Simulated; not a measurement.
# CoTe (CsCl type): how the settings move a single-point run

Question: which choices in the input matter for CoTe (CsCl type)?

Computed with an electronic-structure code (reference: DFT, PBE, norm-conserving pseudopotentials, the program's default files, scalar-relativistic, unless a step's input says otherwise).

1 further run of the same task is left out (it didn't finish).

### Step 1. The system as given

The structure is cubic, space group Pm-3m (No. 221). Conventional cell: a = 3.254 Å, b = 3.254 Å, c = 3.254 Å, α = 90.00°, β = 90.00°, γ = 90.00°. Co (site symmetry m-3m) is surrounded by 8 Te at 2.82 Å. Te (site symmetry m-3m) has 8 Co at 2.82 Å as nearest neighbours.

Structure file:

```xyz
2
Lattice="3.2536 0.0000 0.0000 0.0000 3.2536 0.0000 0.0000 0.0000 3.2536" Properties=species:S:1:pos:R:3 pbc="T T T"
Co    0.0000    0.0000    0.0000
Te    1.6268    1.6268    1.6268
```

### Step 2. The reference run

Input file input.yaml:

```yaml
crystal:
  lattice:
    - [3.2535672286, 0.0, 0.0]
    - [0.0, 3.2535672286, 0.0]
    - [0.0, 0.0, 3.2535672286]
  atoms:
    - { symbol: Co, position: [0.0, 0.0, 0.0], spin: 1.7 }
    - { symbol: Te, position: [0.5, 0.5, 0.5] }
magnetization:
  spin_polarized: true
kpoints:
  mp_grid: { grid: [14, 14, 14] }
scf:
  occupations: { method: fermi_dirac, width: 0.08 }
hamiltonian:
  xc: pbe
  pseudopotentials: { kind: nc }
output:
  forces: true
  stress: true
  eigenvalues: true
```

Run with:

```
$ dft run input.yaml --threads 1 --pin off --max-ram 3072MiB --backend cpu --events-out ev --progress --plain --runs-dir out
```

### Step 3. Changed: mp_grid.grid [9, 9, 9]

Edit input.yaml of step 2 so:

```diff
@@ -11,3 +11,3 @@
 kpoints:
-  mp_grid: { grid: [14, 14, 14] }
+  mp_grid: { grid: [9, 9, 9] }
 scf:
```

Q: Predict the outcome of this session. Wanted: for each run, ending; energy change; pressure; abs. moment; force.

**Answer**, as computed:

| run | ending | energy change | pressure (GPa) | abs. moment (μB) | force (eV/Å) | cycles | time |
| --- | --- | --- | --- | --- | --- | --- | --- |
| reference | converged | 0 | 0.2 | 0.73 | 0.00 | 13 | 81 s |
| 1: mp_grid.grid [9, 9, 9] | converged | -0.5 meV/atom | 0.4 | 0.80 | 0.00 | 13 | 24 s |

Residual by cycle in the longest SCF loop of each run; runs are numbered as in the table. The quantity is the density residual dr2, in eV.

| cycle | reference | run 1 |
| --- | --- | --- |
| 1 | 18.5 | 18.6 |
| 2 | 0.904 | 0.905 |
| 3 | 0.136 | 0.133 |
| 4 | 0.0268 | 0.0265 |
| 5 | 0.178 | 0.057 |
| 6 | 0.0028 | 7.2e-4 |
| 8 | 1.3e-4 | 8.6e-5 |
| 9 | 1.0e-4 | 1.6e-5 |
| 10 | 9.4e-6 | 4.8e-6 |
| 11 | 4.4e-7 | 1.1e-7 |
| 12 | 1.1e-8 | 2.7e-9 |
| 13 | 8.6e-10 | 1.8e-9 |

What this shows: Changing the k-point mesh moves the energy by -0.5 meV/atom, and the absolute moment goes from 0.73 to 0.80 μB. Sampling errors of the energy have no fixed sign. Cost: 24 s against 81 s.

Hardware for the timed runs behind this: one thread of Arm Neoverse V1. The hosts were shared, and the program was a development build.
